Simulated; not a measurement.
## Two states of CoPdF$_{6}$

```yaml
crystal:
  lattice:
    - [2.37959, 4.15216, 0.00554]
    - [-2.51530, 4.23052, 0.12273]
    - [-0.06050, -2.72740, 4.36903]
  atoms:
    - { symbol: F, position: [0.25311, 0.56922, 0.75751] }
    - { symbol: F, position: [0.92725, 0.27332, 0.82216] }
    - { symbol: F, position: [0.58396, 0.88455, 0.76742] }
    - { symbol: F, position: [0.76127, 0.37793, 0.27594] }
    - { symbol: F, position: [0.07565, 0.74853, 0.22027] }
    - { symbol: F, position: [0.38234, 0.11684, 0.23121] }
    - { symbol: Co, position: [0.48104, 0.49914, 0.50458] }
    - { symbol: Pd, position: [0.01719, 0.94706, 0.94346] }
```

Single point with PBE, with U_eff = 6.56 eV on Co d (all-electron-ortho-atomic projectors). Cutoff 420 eV, PAW datasets, 5×4×4 (shifted by 0, 0.5, 0.5 steps) k mesh, fermi-dirac filling (width 0.1 eV).

State A: no moments (no spin polarisation). State B: Co7 up (collinear spin).

Task: Compare the two self-consistent states.

Result: State B is lower by 245.4 meV an atom at zero smearing; in free energy at this smearing B lies -237.6 meV an atom from A.

| state | free energy (meV/atom) | largest moment in a small sphere (μB) | net moment (μB/cell) | gap on mesh (eV) | pressure (GPa) | largest force (eV/Å) |
| --- | --- | --- | --- | --- | --- | --- |
| A | 237.6 | 0.00 | 0.00 | metal | 16.6 | 9.23 |
| B | 0.0 | 2.53 | 3.00 | 0.83 | 22.2 | 9.97 |

Origin: a cell with some sites substituted, so it need not be a known compound. Caveats: an odd or shifted mesh can miss the band edges, so this level's true gap may be smaller; atoms or cell far from equilibrium; gaps of Fe, Co and Ni magnets come out low on these datasets; odd electron count without spin polarisation, so a magnetic state may lie lower; the Fermi level lies in a narrow band between gaps, which spin or distortion may split; the k mesh is coarse if the cell is a metal.

Time and hardware: of two timed runs behind this (inputs of 8 atoms), the shorter took 25 s of wall time and the longer 49 s, on one thread (processor not recorded). The program was a development build.
